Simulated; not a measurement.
An ordered 4-atom cell of AgTlS2 on the zincblende lattice (R3m) was relaxed with 5 functionals, cell and atoms free, the symmetry of the start kept (meshes: PBE 8×8×8, r2SCAN 6×6×6, PBEsol 6×6×6, LDA 6×6×6, HSE06 4×4×4). The structure was generated, not taken from experiment, and needn't be the ground state; spin polarisation is off.

The PBE result:
```cif
data_structure
_symmetry_space_group_name_H-M 'R3m:H'
_symmetry_Int_Tables_number 160
_cell_length_a 4.2364
_cell_length_b 4.2364
_cell_length_c 20.5525
_cell_angle_alpha 90.000
_cell_angle_beta 90.000
_cell_angle_gamma 120.000
_cell_volume 319.45
loop_
_atom_site_label
_atom_site_type_symbol
_atom_site_symmetry_multiplicity
_atom_site_Wyckoff_symbol
_atom_site_fract_x
_atom_site_fract_y
_atom_site_fract_z
_atom_site_occupancy
Ag1 Ag 3 a 0.66667 0.33333 0.32532 1
Tl1 Tl 3 a 0.33333 0.66667 0.17431 1
S1 S 3 a 0.33333 0.66667 0.29687 1
S2 S 3 a 0.00000 0.00000 0.12017 1
```

It is trigonal, R3m (No. 160); conventional cell a = 4.236 Å, c = 20.552 Å, 26.62 Å³ an atom. Ag has 4 S at 2.51–2.63 Å; Tl has 4 S at 2.52–2.69 Å; S has 3 Ag at 2.51 Å and 1 Tl at 2.52 Å; S has 1 Ag at 2.63 Å and 3 Tl at 2.69 Å.

**Question.** What lattice does HSE06 give?

**Answer.** a = 4.205 Å, c = 20.399 Å; the volume differs by -2.2 % from PBE's. Ag is surrounded by 4 S at 2.50–2.69 Å; Tl is surrounded by 4 S at 2.45–2.65 Å; S is surrounded by 1 Tl at 2.45 Å and 3 Ag at 2.50 Å (further sites aren't listed).

**Question.** How does the cell change with r2SCAN?

**Answer.** a = 4.198 Å, c = 20.342 Å; the volume differs by -2.8 % from PBE's. Ag has 4 S at 2.49–2.63 Å; Tl has 4 S at 2.49–2.66 Å; S has 1 Tl at 2.49 Å and 3 Ag at 2.49 Å (further sites aren't listed).

**Question.** Held at the r2SCAN cell, what mean stress do LDA and PBE find, and does its sign point to their own minimum?

**Answer.** Yes. LDA -3.54 GPa, and its relaxed volume is -6.8 % from r2SCAN's; PBE +1.54 GPa, and its relaxed volume is +2.9 % from r2SCAN's. Compression counts positive, so a positive stress asks for a larger cell.

The cell is metallic with PBE, r2SCAN, PBEsol, LDA, HSE06, and these meshes limit the relaxed cells of a metal.

Wall times with 4 atoms in the input: LDA single point, 11 s; PBE band structure, 16 s; LDA relaxation, 21 s; PBEsol relaxation, 21 s; r2SCAN relaxation, 70 s; PBE relaxation, 86 s; HSE06 relaxation, 5.7 min. They ran on 2 threads of Arm Neoverse V1. Launch command: `dft run input.yaml --threads 2 --pin off --max-ram 2211MiB --backend cpu --events-out ev --progress --plain --runs-dir out`. This isn't a like-for-like benchmark. The hosts were shared, and the program was a development build.
